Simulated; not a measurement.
All numbers below come from DFT PBE, scalar-relativistic, plane waves, PAW. Settings: cutoff 420 eV, Γ-centred meshes spaced at most about 0.3 Å⁻¹, and about 0.25 Å⁻¹ or finer for metals (2π included), Gaussian smearing. No spin polarisation.

These are static total energies at zero pressure.

Compare these two cells of Al2In3Sb5, each relaxed at this level.

A. Space group Pmm2 (No. 25), orthorhombic, a = 5.780 Å, b = 15.542 Å, c = 3.098 Å. Al has 4 In at 2.94–3.23 Å, 2 Sb at 2.95 Å and 2 Al at 3.10 Å; In on a site of symmetry m has 2 Al at 3.00–3.06 Å, 2 Sb at 3.09 Å, 2 In at 3.10 Å and 2 Sb at 3.81 Å; around In on a site of symmetry mm2 lie 2 Al at 2.94 Å, 2 Sb at 3.02 Å, 2 In at 3.10 Å, 2 Al at 3.23 Å and 2 Sb at 3.64 Å; around Sb on a site of symmetry m lie 3 Sb at 2.95–3.10 Å, 2 In at 3.09 Å and 1 Sb at 3.37 Å; around Sb on a second site of symmetry m lie 2 Al at 2.95 Å, 3 Sb at 3.03–3.10 Å and 1 Sb at 3.37 Å; 1 more site not described.

B. Space group Pmmm (No. 47), orthorhombic, a = 3.026 Å, b = 5.519 Å, c = 16.136 Å. Al is surrounded by 3 Al at 2.89–3.03 Å, 4 Sb at 3.11–3.21 Å and 1 In at 3.22 Å; In on a site of symmetry mmm has 2 In at 3.03 Å, 4 Sb at 3.20 Å and 2 In at 3.41 Å; In on a site of symmetry mm2 is surrounded by 2 In at 3.03 Å, 4 Sb at 3.18–3.29 Å, 1 Al at 3.22 Å and 1 In at 3.41 Å; around Sb on a site of symmetry mm2 lie 2 Sb at 3.03 Å, 4 In at 3.20–3.29 Å and 2 Sb at 3.23–3.37 Å; around Sb on a second site of symmetry mm2 lie 3 Sb at 3.03–3.08 Å, 2 In at 3.18 Å, 2 Al at 3.21 Å and 1 Sb at 3.37 Å; 1 more site not described.

**Question.** Which would you expect to be lower, and how large is the difference?

**Answer.** A is lower, by 44 meV/atom. A has space group Pmm2 (No. 25), 27.8 Å³/atom and no gap on its mesh; B has space group Pmmm (No. 47), 26.9 Å³/atom and no gap. Counting Sb atoms around Al and In (those within 1.25 times the shortest such distance or 1.15 times the sum of covalent radii, 1.27 where that leaves under three; a plus sign parts nearer from farther groups; the shortest distance is added where it exceeds 1.18 times the sum of covalent radii), A has Al 2, In 2+2 and B has Al 4 from 3.1 Å, In 4. A and B both hold Sb–Sb chains. The lower one is the more open, so pressure narrows the difference. Even the lower one lies +0.09 eV/atom against the reference forms of the elements (uncorrected), so neither is stable at this level. Both come from invented guesses.

These runs have no spin–orbit coupling, which can matter for Sb. Cells relaxed within their symmetry can be saddle points.
